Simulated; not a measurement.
**C (P6_3/mmc)**

Level of theory: DFT PBE, scalar-relativistic, plane waves, PAW.

Settings: cutoff 420 eV, Γ-centred mesh 18×18×4 on the computed 8-atom cell, Gaussian smearing of 0.10 eV; no spin polarisation.

The structure is relaxed at this level of theory with its symmetry kept, and needn't be the ground state of this composition.

Space group P6_3/mmc (No. 194), hexagonal, a = 2.467 Å, c = 16.951 Å. Around C on a site of symmetry 3m lie 3 C at 1.42 Å; C on a site of symmetry -6m2 has 3 C at 1.42 Å; around C on a second site of symmetry -6m2 lie 3 C at 1.42 Å.

| Quantity | Value |
| --- | --- |
| Volume per atom | 11.16 Å³ |
| Energy over the standard state (uncorrected) | +0.001 eV/atom |
| Kohn–Sham band gap | zero, with almost no states at the Fermi level |
| Density of states at the Fermi level | 0.0 states/eV per cell |
| Orbital (Löwdin) character within 0.5 eV of the Fermi level | C 2p 99 % |

The cell holds layers, chains or molecules and no dispersion correction was added, so their binding is poorly described.

The cell was found from a structure generator's guess, not taken from experiment. Löwdin shares on free-atom orbitals overweight diffuse shells.

Wall-clock times with 8 atoms in the input, where recorded: PBE cell relaxation, 21 s; PBE single point, 70 s. They ran on one thread of Intel Xeon 6975P-C (Granite Rapids). The times give a sense of scale, and aren't a controlled comparison. The hosts were shared with other jobs. The program was a development build.
